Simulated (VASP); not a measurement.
Here is a VASP 6.6.1 calculation.

INCAR

```
ALGO = Fast
EDIFF = 1E-7
ENCUT = 400
GGA = CA
ISIF = 2
ISMEAR = 0
ISYM = 0
LASPH = True
LCHARG = False
LREAL = False
LWAVE = False
NBANDS = 20
NELM = 80
PREC = Accurate
SIGMA = 0.01
```

The input KPOINTS:

```
k-points
0
Gamma
  1 1 1
```

POSCAR

```
H3C3Cl                                  
1.0
   14.5438257926      0.0000000000      0.0000000000
    0.0000000000     15.0438257926      0.0000000000
    0.0000000000      0.0000000000     15.5438257926
  C               Cl              H             
     3     1     3
Selective dynamics
Direct
     0.5747489788000024    0.4197757299000031    0.5307713942999968   F   F   F
     0.5194940365829439    0.4759317160596336    0.5099616349806922   T   T   T
     0.4530978380196203    0.5425098189856398    0.4852682466343077   T   T   T
     0.5070640420755060    0.6450796838036741    0.4511122269732024   T   T   T
     0.6242294279020585    0.3705885341518627    0.5490070062565697   T   T   T
     0.4077176075263048    0.5598839423940642    0.5391682950567935   T   T   T
     0.4107684839035208    0.5199255523886261    0.4310079962448125   T   T   T
```

Potentials or basis: VASP PAW LDA potentials, release 64 (C, Cl, H).

Run with:

```bash
$ cat potpaw_LDA.64/C/POTCAR potpaw_LDA.64/Cl/POTCAR potpaw_LDA.64/H/POTCAR > POTCAR
$ mpirun -np 4 vasp_gam > vasp.out
```

**Question.** Predict the largest force.

**Answer.** 0.733 eV/Å.

**Question.** Predict the gap between the frontier levels.

**Answer.** 5.14 eV.

Forces on the atoms (eV/Å):
```
C   -0.476  0.521 -0.199
C    0.051  0.014 -0.004
C    0.620  0.012  0.014
Cl  -0.190 -0.433  0.150
H    0.104 -0.128  0.048
H   -0.057  0.039  0.087
H   -0.052 -0.026 -0.096
```

Caveat: the standard files for N, O and F lose accuracy on very short bonds.

Timing: the LDA single point behind this (7 atoms in its input) took 34 s (wall time) on 4 MPI ranks of Intel Xeon 6975P-C (Granite Rapids). The host was shared with other jobs, which can slow a run.
